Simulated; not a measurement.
The elements of this relaxed trial crystal are hidden behind letters.

```
lattice vectors (Å)
   4.6734    0.0000    0.0000
   0.0000    4.6734    0.0000
   0.0000    0.0000    4.6734
fractional positions
X 0.5000 0.5000 0.5000
Z 0.5000 0.0000 0.0000
Z 0.0000 0.0000 0.5000
Z 0.0000 0.5000 0.0000
Q 0.7642 0.2358 0.7642
Q 0.7642 0.7642 0.2358
Q 0.2358 0.2358 0.2358
Q 0.2358 0.7642 0.7642
```

Level of theory: DFT PBE, scalar-relativistic, plane waves, PAW. Cutoff 420 eV, Γ-centred 6×6×6 mesh (8-atom cell), Gaussian smearing of 0.02 eV, no spin polarisation.

```
Space group                              : P-43m (No. 215)
Conventional cell                        : a = 4.673 Å
Volume per atom                          : 12.76 Å³
Density                                  : 6.18 g/cm³
Formation energy                         : −0.254 eV/atom
Gap on the 6×6×6 mesh of the 8-atom cell : 0.84 eV
```

Energies are uncorrected and count from the elements' standard states at the same level.

Question: X is a p-block element of period 5, Z is a p-block element of period 4 and Q is a p-block element of period 2. Which elements are they?

Answer: X = In, Z = Ga, Q = N, so the formula is InGa3N4. Density times volume gives a mean mass of 6.18 × 12.76/1.6605 = 47.5 u per atom, and this set has 47.5 u. Around In lie 4 N at 2.14 Å; Ga has 4 N at 1.99 Å; N is surrounded by 3 Ga at 1.99 Å and 1 In at 2.14 Å. Other sets within the hints have nearly the same mass, so mass alone doesn't settle it; this one was computed.

Kohn–Sham gaps at this level usually fall short of measured ones. A later test with randomly moved atoms came back to the same energy, though modes that don't fit the test's cell weren't probed.

Wall time of the runs with 8 atoms in the input, where recorded: PBE single point, 1.2 s; PBE cell relaxation, 5.3 s. They ran on 4 threads of Arm Neoverse V1. Launch command: `dft run input.yaml --threads 4 --pin off --max-ram 8192MiB --backend cpu --events-out ev --progress --plain --runs-dir out`. This isn't a like-for-like benchmark. The hosts were shared, so the times are rough. The program was a development build.
